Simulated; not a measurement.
# Structure optimisation: potassium, omega (AlB2-type)

Computed with DFT, RPBE, plane waves (420 eV) with PAW, scalar-relativistic. The PAW files were generated under PBE, with cores re-solved for the functional.

k-point mesh 5×5×7, Fermi-Dirac smearing 0.1 eV, no spin polarisation. Cell and atoms relax.

Starting structure:

```yaml
crystal:
  lattice:
    - [7.3867433931, 0.0, 0.0]
    - [-3.6933716966, 6.3971074297, 0.0]
    - [0.0, 0.0, 4.5280737]
  atoms:
    - { symbol: K, position: [0.0, 0.0, 0.0] }
    - { symbol: K, position: [0.3333333333, 0.6666666667, 0.5] }
    - { symbol: K, position: [0.6666666667, 0.3333333333, 0.5] }
hamiltonian:
  xc: rpbe
  pseudopotentials:
    kind: paw
    paw:
      K: "pseudopotentials/K.paw"
basis:
  ecutwfc: 420
  fft_grid_basis: typed
kpoints:
  mp_grid: { grid: [5, 5, 7], shift: [0, 0, 0] }
magnetization:
  spin_polarized: false
scf:
  occupations: { method: fermi_dirac, width: 0.1 }
relax:
  max_steps: 60
  f_tol: 0.01
  cell: {}
```

**Question.** The pressure at the start is 0.5 GPa. By how much does the volume change?

**Answer.** From 71.32 to 81.28 Å³ per atom, 14.0 %. The final cell has a = 7.797 Å, c = 4.632 Å (c/a = 0.594).

**Question.** How much energy does the relaxation gain?

**Answer.** 14.9 meV per atom.

Path of the relaxation (the plane waves are chosen anew near the end, which can shift the energy a little):

```csv
step,E − E(final) (meV/atom),V (Å³/atom),P (GPa),max force (eV/Å)
0,14.92,71.323,0.50,0.000
1,11.15,72.548,0.42,0.000
2,0.29,79.774,0.05,0.000
3,0.05,81.279,0.00,0.000
4,0.00,81.279,0.00,0.000
```

The RPBE relaxation behind this (3 atoms in its input) needed 5.7 s on 2 threads (processor not recorded). The program was a development build.
